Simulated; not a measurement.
Theory: DFT PBE, scalar-relativistic, plane waves, PAW. Settings: cutoff 420 eV, Γ-centred meshes spaced at most about 0.3 Å⁻¹, and about 0.25 Å⁻¹ or finer for metals (2π included), Gaussian smearing. No spin polarisation.

All energies are static (0 K, no zero-point motion).

Two forms of LaSi3S3 were relaxed alike.

A.

```cif
data_structure
_symmetry_space_group_name_H-M 'P1'
_symmetry_Int_Tables_number 1
_cell_length_a 5.4285
_cell_length_b 5.6367
_cell_length_c 5.8216
_cell_angle_alpha 112.793
_cell_angle_beta 92.290
_cell_angle_gamma 110.895
_cell_volume 150.11
loop_
_atom_site_label
_atom_site_type_symbol
_atom_site_symmetry_multiplicity
_atom_site_Wyckoff_symbol
_atom_site_fract_x
_atom_site_fract_y
_atom_site_fract_z
_atom_site_occupancy
La1 La 1 a 0.41079 0.42236 0.33122 1
Si1 Si 1 a 0.81246 0.07806 0.61007 1
Si2 Si 1 a 0.57856 0.77332 0.91530 1
Si3 Si 1 a 0.80731 0.49320 0.94261 1
S1 S 1 a 0.82649 0.20026 0.25418 1
S2 S 1 a 0.23949 0.77742 0.12982 1
S3 S 1 a 0.23591 0.16638 0.72779 1
```

B.

```cif
data_structure
_symmetry_space_group_name_H-M 'R3m:H'
_symmetry_Int_Tables_number 160
_cell_length_a 8.2314
_cell_length_b 8.2314
_cell_length_c 7.1605
_cell_angle_alpha 90.000
_cell_angle_beta 90.000
_cell_angle_gamma 120.000
_cell_volume 420.16
loop_
_atom_site_label
_atom_site_type_symbol
_atom_site_symmetry_multiplicity
_atom_site_Wyckoff_symbol
_atom_site_fract_x
_atom_site_fract_y
_atom_site_fract_z
_atom_site_occupancy
La1 La 3 a 0.00000 0.00000 0.59735 1
Si1 Si 9 b 0.88495 0.11505 0.23499 1
S1 S 9 b 0.60103 0.80052 0.59556 1
```

Question: Which is lower in energy, and by how much?

Answer: A is lower, by 140 meV/atom. A has space group P1 (No. 1), 21.4 Å³/atom and no gap on its mesh; B has space group R3m (No. 160), 20.0 Å³/atom and no gap. Counting S atoms around La and Si (those within 1.25 times the shortest such distance or 1.15 times the sum of covalent radii; a plus sign parts nearer from farther groups; a slash parts the counts of unlike sites), A has La 6, Si 1/1+1/2 and B has La 6, Si 1+2. A holds Si–Si units of three or more atoms (shortest 2.37 Å); in B the shortest Si–Si distance is 2.84 Å, near bonding range too. The lower one is the more open, so pressure narrows the difference. In A, La has 6 S at 2.91–3.19 Å and 3 Si at 3.09–3.22 Å; Si on its first site has 1 S at 2.19 Å, 1 Si at 2.40 Å, 1 S at 2.42 Å, 1 Si at 2.95 Å and 1 La at 3.22 Å; S on its first site is surrounded by 2 Si at 2.30–2.42 Å, 2 La at 2.91–2.92 Å and 1 Si at 2.91 Å; 4 more sites not described. In B, La is surrounded by 3 S at 2.84 Å, 3 S at 3.05 Å and 3 Si at 3.07 Å; Si is surrounded by 1 S at 2.21 Å, 2 S at 2.73 Å, 2 Si at 2.84 Å and 1 La at 3.07 Å; around S lie 1 Si at 2.21 Å, 2 Si at 2.73 Å, 1 La at 2.84 Å and 1 La at 3.05 Å. Origin: A, invented, then shaken at random and relaxed again; B, invented.

In P1, R3m an odd number of electrons in the primitive cell allows no gap without spin; a larger cell or a magnetic state could open one. A magnetic state wasn't ruled out in cells without spin, among them P1, R3m. Cells relaxed within their symmetry can be saddle points.
